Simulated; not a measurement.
Run, BaTiO₃

Input file of the program:

```yaml
crystal:
  lattice:
    - [8.01369101, 0.0, 0.0]
    - [0.0, 8.01369101, 0.0]
    - [0.0, 0.0, 8.01369101]
  atoms:
    - { symbol: Ti, position: [0.0, 0.0, 0.0], spin: 1.0 }
    - { symbol: Ti, position: [0.0, 0.0, 0.5] }
    - { symbol: Ti, position: [0.0, 0.5, 0.0] }
    - { symbol: Ti, position: [0.0, 0.5, 0.5] }
    - { symbol: Ti, position: [0.5, 0.0, 0.0] }
    - { symbol: Ti, position: [0.5, 0.0, 0.5] }
    - { symbol: Ti, position: [0.5, 0.5, 0.0] }
    - { symbol: Ti, position: [0.5, 0.5, 0.5] }
    - { symbol: O, position: [0.263729327, 0.0, 0.0] }
    - { symbol: O, position: [0.25, 0.0, 0.5] }
    - { symbol: O, position: [0.25, 0.5, 0.0] }
    - { symbol: O, position: [0.25, 0.5, 0.5] }
    - { symbol: O, position: [0.736270673, 0.0, 0.0] }
    - { symbol: O, position: [0.75, 0.0, 0.5] }
    - { symbol: O, position: [0.75, 0.5, 0.0] }
    - { symbol: O, position: [0.75, 0.5, 0.5] }
    - { symbol: O, position: [0.0, 0.263729327, 0.0] }
    - { symbol: O, position: [0.0, 0.25, 0.5] }
    - { symbol: O, position: [0.0, 0.736270673, 0.0] }
    - { symbol: O, position: [0.0, 0.75, 0.5] }
    - { symbol: O, position: [0.5, 0.25, 0.0] }
    - { symbol: O, position: [0.5, 0.25, 0.5] }
    - { symbol: O, position: [0.5, 0.75, 0.0] }
    - { symbol: O, position: [0.5, 0.75, 0.5] }
    - { symbol: O, position: [0.0, 0.0, 0.263729327] }
    - { symbol: O, position: [0.0, 0.0, 0.736270673] }
    - { symbol: O, position: [0.0, 0.5, 0.25] }
    - { symbol: O, position: [0.0, 0.5, 0.75] }
    - { symbol: O, position: [0.5, 0.0, 0.25] }
    - { symbol: O, position: [0.5, 0.0, 0.75] }
    - { symbol: O, position: [0.5, 0.5, 0.25] }
    - { symbol: O, position: [0.5, 0.5, 0.75] }
    - { symbol: Ba, position: [0.25, 0.25, 0.25] }
    - { symbol: Ba, position: [0.25, 0.25, 0.75] }
    - { symbol: Ba, position: [0.25, 0.75, 0.25] }
    - { symbol: Ba, position: [0.25, 0.75, 0.75] }
    - { symbol: Ba, position: [0.75, 0.25, 0.25] }
    - { symbol: Ba, position: [0.75, 0.25, 0.75] }
    - { symbol: Ba, position: [0.75, 0.75, 0.25] }
    - { symbol: Ba, position: [0.75, 0.75, 0.75] }
  symmetry: { detect: false, time_reversal: true }
kpoints:
  mp_grid: { grid: [3, 3, 3], shift: [0.5, 0.5, 0.5] }
magnetization:
  spin_polarized: true
scf:
  occupations: { method: fermi_dirac, width: 0.0232 }
  lower_state_search: "off"
  max_iter: 200
hamiltonian:
  pseudopotentials: { kind: paw }
  xc: r2scan
  hubbard:
    projectors: all-electron-ortho-atomic
    sites: [{ species: Ti, l: d, u_eff: 3.96 }]
basis:
  ecutwfc: 500
  fft_grid_basis: typed
total_charge: -1
output:
  forces: true
  stress: true
  eigenvalues: true
  bader: true
  populations: true
  elf: true
  write_potential: true
  volumetric_format: npy
  dos:
    e_range: [-12, 8]
    de: 0.05
    projected: { site_lists: { Ba: [Ba], O: [O], Ti: [Ti] } }
checkpoint:
  read: saved_state
```

The saved state is an earlier solution for the same cell, perhaps on another mesh. Magnetic state (reached from a saved solution, and it need not be the lowest): Ti1 up.

Excerpt of what it printed:

```
SCF iter   1: F=-81431.1315 eV  Δρ=2.61e-3  dr2=7.07e-3  dr2_τ=6.98e-3  dr2_m=4.02e-3  M=1.000 μB ∫|m|=1.160 μB  defer=1
SCF iter   2: F=-81431.1395 eV  Δρ=1.88e-3  dr2=3.37e-3  dr2_τ=2.82e-3  dr2_m=2.11e-3  M=1.000 μB ∫|m|=1.152 μB  defer=34  κ⁻¹=1.0e0(r=1)
SCF iter   3: F=-81431.1413 eV  Δρ=9.62e-4  dr2=6.97e-4  dr2_τ=7.47e-4  dr2_m=1.04e-3  M=1.000 μB ∫|m|=1.148 μB  defer=34  κ⁻¹=3.1e-1(r=2)
SCF iter   4: F=-81431.1420 eV  Δρ=3.39e-4  dr2=1.87e-5  dr2_τ=1.36e-4  dr2_m=5.04e-4  M=1.000 μB ∫|m|=1.146 μB  defer=34  κ⁻¹=4.7e-3(r=3)
SCF iter   5: F=-81431.1419 eV  Δρ=3.53e-5  dr2=4.94e-6  dr2_τ=7.34e-7  dr2_m=1.96e-6  M=1.000 μB ∫|m|=1.144 μB  defer=34
SCF iter   6: F=-81431.1419 eV  Δρ=2.09e-5  dr2=2.93e-6  dr2_τ=2.06e-7  dr2_m=5.31e-8  M=1.000 μB ∫|m|=1.144 μB  defer=34  κ⁻¹=1.0e0(r=1)
SCF iter   7: F=-81431.1419 eV  Δρ=1.39e-5  dr2=1.45e-6  dr2_τ=8.63e-8  dr2_m=5.06e-9  M=1.000 μB ∫|m|=1.144 μB  defer=34  κ⁻¹=1.4e-1(r=2)
SCF iter   8: F=-81431.1419 eV  Δρ=2.89e-6  dr2=9.81e-8  dr2_τ=2.98e-9  dr2_m=4.93e-9  M=1.000 μB ∫|m|=1.144 μB  κ⁻¹=2.0e-2(r=3)
SCF iter   9: F=-81431.1419 eV  Δρ=1.88e-6  dr2=2.95e-8  dr2_τ=1.17e-9  dr2_m=1.05e-10  M=1.000 μB ∫|m|=1.144 μB
Magnetization: 1.0000 μB (161.0000 up, 160.0000 down)
Absolute magnetization: 1.1325 μB (∫|ρ↑−ρ↓|, with the PAW one-centre terms)
Spin contamination: 0.0056 ħ² per cell (⟨S²⟩ above its minimum at these occupations)
Per-site moments (μB) at R_I (Å): [(0.7418, 0.8718), (0.0068, 0.7810), (0.0068, 0.7810), (1.558e-5, 0.8264), (0.0144, 0.7810), (0.0034, 0.8264), (0.0034, 0.8264), (7.398e-5, 0.8264), (-0.0021, 0.7810), (-9.795e-5, 0.8264), (-9.817e-5, 0.8264), (-6.144e-5, 0.8264), (-0.0021, 0.7810), (-9.795e-5, 0.8264), (-9.818e-5, 0.8264), (-6.144e-5, 0.8264), (-0.0077, 0.7810), (-0.0005, 0.8264), (-0.0077, 0.7810), (-0.0005, 0.8264), (-0.0003, 0.8264), (-9.259e-5, 0.8264), (-0.0003, 0.8264), (-9.259e-5, 0.8264), (-0.0077, 0.7810), (-0.0077, 0.7810), (-0.0005, 0.8264), (-0.0005, 0.8264), (-0.0003, 0.8264), (-0.0003, 0.8264), (-9.271e-5, 0.8264), (-9.271e-5, 0.8264), (0.0003, 1.1687), (0.0003, 1.1687), (0.0003, 1.1687), (0.0003, 1.1687), (0.0003, 1.1687), (0.0003, 1.1687), (0.0003, 1.1687), (0.0003, 1.1687)]
Free energy (F): -81431.1419 eV
Harris-Foulkes:  -81431.1419 eV  (|F-HF|=6.56e-9)
Internal energy: -81431.1419 eV  (E = F + TS)
E sigma→0 (E₀):  -81431.1419 eV
Fermi energy:    12.0952 eV
--- Per-component energies (eV) ---
  E_band       = -1389.5273
  E_kinetic    = 7811.8453
  E_local      = -16810.6322  (includes V_loc(G=0)·N_el)
  E_nonlocal   = 1592.5919
  E_hartree    = 6561.5479
  E_xc         = -3816.6135
  E_vxc        = -4852.6387  (∫ρ·V_xc dr)
  E_hubbard    = 24.8568  (on-site DFT+U / exact-exchange correction)
  E_vhub       = 15.7866  (the Hubbard potential's part of the band-sum identity)
  E_paw        = -54279.4965  (= ΣΔE_a)
  E_vpaw       = -2563.9498  (= ΣTr[D̂ρ^β])
  E_aug_tail   = 0.0254  (compensation charges beyond the density's cutoff)
  E_vtau       = 294.3537  (kinetic-family band-sum trace: ∫τ·v_τ [+ j·A + Jᵃ·Aᵃ] dr)
  E_ewald      = -22513.0361
  E_core_change = -2.2309  (= ΣΔE_core)
  E_smearing   =  0.0000  (= −TS)
  E_deformation_potential = -21.6071  (in the stress; not in F)
--- Stress (GPa, compression-positive) ---
        0.0532       0.0000       0.0000
        0.0000      -0.4306       0.3869
        0.0000       0.3869      -0.4304
  P = ⅓ Tr σ = -0.2693 GPa (-2.693 kbar)
--- Bader charges: 40 sites ---
  site symbol  charge [e]  shift [e]    m [muB]
     0     Ti      2.1164     0.0002     0.8957
     1     Ti      2.4387     0.0036     0.0094
     2     Ti      2.4387     0.0036     0.0094
     3     Ti      2.4311     0.0023     0.0000
     4     Ti      2.4358     0.0036     0.0200
     5     Ti      2.4300     0.0023     0.0045
     6     Ti      2.4300     0.0023     0.0045
     7     Ti      2.4319     0.0023     0.0001
     8      O     -1.3693     0.0011     0.0152
     9      O     -1.3563     0.0008     0.0006
    10      O     -1.3563     0.0008     0.0006
    11      O     -1.3508     0.0008    -0.0001
    12      O     -1.3693     0.0011     0.0152
    13      O     -1.3563     0.0008     0.0006
    14      O     -1.3563     0.0008     0.0006
    15      O     -1.3508     0.0008    -0.0001
    16      O     -1.3708     0.0011     0.0035
    17      O     -1.3557     0.0008    -0.0004
    18      O     -1.3707     0.0011     0.0035
    19      O     -1.3557     0.0008    -0.0004
    20      O     -1.3567     0.0008     0.0006
    21      O     -1.3511     0.0008     0.0000
    22      O     -1.3567     0.0008     0.0006
    23      O     -1.3511     0.0008     0.0000
    24      O     -1.3708     0.0011     0.0035
    25      O     -1.3707     0.0011     0.0035
    26      O     -1.3557     0.0008    -0.0004
    27      O     -1.3557     0.0008    -0.0004
    28      O     -1.3567     0.0008     0.0006
    29      O     -1.3567     0.0008     0.0006
    30      O     -1.3511     0.0008     0.0000
    31      O     -1.3511     0.0008     0.0000
    32     Ba      1.5552     0.0000     0.0007
    33     Ba      1.5574     0.0000     0.0015
    34     Ba      1.5574     0.0000     0.0015
    35     Ba      1.5552     0.0000     0.0007
    36     Ba      1.5552     0.0000     0.0007
    37     Ba      1.5574     0.0000     0.0015
    38     Ba      1.5574     0.0000     0.0015
    39     Ba      1.5552     0.0000     0.0007
```

Origin: a cell with a point defect, so it need not be a known compound. Caveats: the state breaks the symmetry of the cell; charged cell with a uniform background.

The run behind this (40 atoms in its input) took 3.3 min of wall time on 4 threads (processor not recorded). The program was a development build.
